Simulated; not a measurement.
What does the program print for the nuclei with this input?

The cell is an entry of the Crystallography Open Database (COD), its atoms then relaxed with PBE in this cell.

```yaml
crystal:
  lattice:
    - [11.48, 0.0, 0.0]
    - [0.0, 4.36, 0.0]
    - [0.0, 0.0, 3.55]
  atoms:
    - { symbol: V, position: [0.1484847637, 0.1151141656, -0.0500021816] }
    - { symbol: V, position: [0.3515152363, 0.8848858344, 0.4499978184] }
    - { symbol: V, position: [0.8515152363, 0.1151141656, -0.0500021816] }
    - { symbol: V, position: [0.6484847637, 0.8848858344, 0.4499978184] }
    - { symbol: O, position: [0.1449263091, 0.4784222684, 0.9500028812] }
    - { symbol: O, position: [0.3550736909, 0.5215777316, 0.4500028812] }
    - { symbol: O, position: [0.8550736909, 0.4784222684, 0.9500028812] }
    - { symbol: O, position: [0.6449263091, 0.5215777316, 0.4500028812] }
    - { symbol: O, position: [0.1807581441, 0.0058803593, 0.4500035974] }
    - { symbol: O, position: [0.3192418559, 0.9941196407, 0.9500035974] }
    - { symbol: O, position: [0.8192418559, 0.0058803593, 0.4500035974] }
    - { symbol: O, position: [0.6807581441, 0.9941196407, 0.9500035974] }
    - { symbol: O, position: [0.0, 0.0022547363, 0.9499914059] }
    - { symbol: O, position: [0.5, 0.9977452637, 0.4499914059] }
kpoints:
  mp_grid: { grid: [2, 6, 7] }
scf:
  occupations: { method: fermi_dirac, width: 0.02 }
hamiltonian:
  xc: r2scan
  pseudopotentials: { kind: paw, frozen_core: stored }
output:
  forces: true
  stress: true
  populations: true
  efg: { quadrupole_moments_barn: { V: -0.052, O: -0.02558 } }
```

```sh
dft run input.yaml --threads 1 --pin off --max-ram 3072MiB --backend cpu --events-out ev --progress --plain --runs-dir out
```

Of the output, the block on the nuclei alone is shown; the set-up, the SCF iterations, energies, forces and stress are cut. One atom of each set with nearly equal values is shown.

```
--- PAW observables at the nuclei: V_zz in 10²¹ V/m², potentials from the cell's mean, atoms counted from 1 ---
  atom   1  V  V_zz =    +0.677384   η = 0.3877   by run symmetry: allowed   C_q = -0.8517 MHz
            electrostatic potential = -2684.275907 V   contact ρ = none
  atom   5  O  V_zz =    -0.779162   η = 0.9457   by run symmetry: allowed   C_q = +0.4819 MHz
            electrostatic potential = -620.082214 V   contact ρ = none
  atom   9  O  V_zz =    -5.304493   η = 0.7453   by run symmetry: allowed   C_q = +3.2809 MHz
            electrostatic potential = -620.109526 V   contact ρ = none
  atom  13  O  V_zz =    -6.228593   η = 0.1243   by run symmetry: allowed   C_q = +3.8525 MHz
            electrostatic potential = -620.161914 V   contact ρ = none
```

Hardware: 1 thread of Intel Xeon Platinum 8375C CPU @ 2.90GHz (Ice Lake) (x86_64; 8 cores open to the job, memory cap 3.0 GiB, no GPU), a shared host with a load of 0.7 a core. Wall time 55 s, CPU time 55 s, peak memory 0.98 GiB.

The largest force is 0.6 eV/Å, so the atoms aren't at the calculated equilibrium and relaxing them would move these values. The database positions were far from equilibrium, so the relaxed structure may not be the compound's real one.
